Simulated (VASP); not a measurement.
Input of a VASP 6.6.1 run:

INCAR

```
PREC = Accurate ; ENCUT = 520
EDIFF = 1E-7 ; ISMEAR = -1
SIGMA = 0.05 ; LREAL = F
LASPH = T ; NELM = 100
ALGO = Normal ; ISIF = 2
LWAVE = F ; LCHARG = F
GGA = PE ; NBANDS = 16
```

The input KPOINTS:

```
regular mesh
0
Gamma
  7 7 7
```

Contents of POSCAR:

```
TiTe
1.0
    0.0000000000      3.3105989600      3.3105989600
    3.3105989600      0.0000000000      3.3105989600
    3.3105989600      3.3105989600      0.0000000000
Ti Te
1 1
Direct
    0.0022460000     -0.0002850000      0.0013300000
    0.2433370000      0.2427430000      0.2645590000
```

Potentials or basis: VASP PAW PBE potentials, release 64 (Ti_sv, Te).

The run is started by

```bash
$ cat potpaw_PBE.64/Ti_sv/POTCAR potpaw_PBE.64/Te/POTCAR > POTCAR
$ mpirun -np 1 vasp_std > vasp.out
```

Question: Estimate the largest force.

Answer: 0.224 eV/Å.

Question: Predict the band gap on the k mesh.

Answer: None (metal or under the smearing width).

Question: Estimate the pressure.

Answer: -6.2 GPa.

Forces in eV/Å, atoms in the order of the input:
```
Ti   0.085  0.066 -0.197
Te  -0.085 -0.066  0.197
```

Spin-orbit coupling is left out, which matters for the levels of Te.

The PBE single point behind this (2 atoms in its input) took 3 min (wall time) on one MPI rank of Intel Xeon Platinum 8259CL (Skylake/Cascade Lake). The host was shared with other jobs.
